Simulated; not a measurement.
Be3N2: 14N nuclear quadrupole resonance

Cell: a structure deposited in the COD, ions relaxed with PBE at fixed cell.

Space group Ia-3 (No. 206); a = 8.1452 Å.

```
site  Wyckoff  site symmetry       x       y       z
  Be      48e              1  0.3862  0.1455  0.3800
 N25      24d            2..  0.4790  0.5000  0.7500
 N37       8b           .-3.  0.2500  0.2500  0.2500
```

One atom of each set is listed; the run and its k-mesh use a cell of 40 atoms with edges of 7.05, 7.05, 7.05 Å.

The numbers come from a DFT calculation (r2SCAN, plane waves and PAW, scalar-relativistic, 500 eV cutoff, Γ-centred 5×5×5 k-points, Fermi–Dirac smearing 0.02 eV).

14N: I = 1, Q = 20.44 mb (year-2017 value). Static lattice, zero field.

Sites with a gradient: N25 (12 atoms; 6 Be at 1.70–1.79 Å); N37 (4 atoms; 6 Be at 1.75 Å).

**Question.** The simulated spectrum has lines at 0.0545, 0.198, 0.253, 0.465 MHz. Sort them into the sets that belong together, and say which site each set most likely comes from.

**Answer.** For I = 1 the lines are ν± = (3/4)|C_Q|(1 ± η/3) and ν₀ = |C_Q|η/2. N25: 0.0545, 0.198, 0.253 MHz (|C_Q| = 0.300 MHz, η = 0.36). N37: 0.465 MHz (|C_Q| = 0.619 MHz, η = 0.00).

The sites follow from the calculation. An axis of threefold or higher order runs through N37, so V_zz lies along it and η is zero. Like point charges on the first shell alone (each adding as 1/d³) would give the same order.

Hardware: 1 thread of Intel Xeon 6975P-C (Granite Rapids) (x86_64; 48 cores open to the job, memory cap 2.5 GiB, no GPU), a shared host with a load of 0.4 a core. Wall time 34 s, CPU time 34 s, peak memory 1.4 GiB.
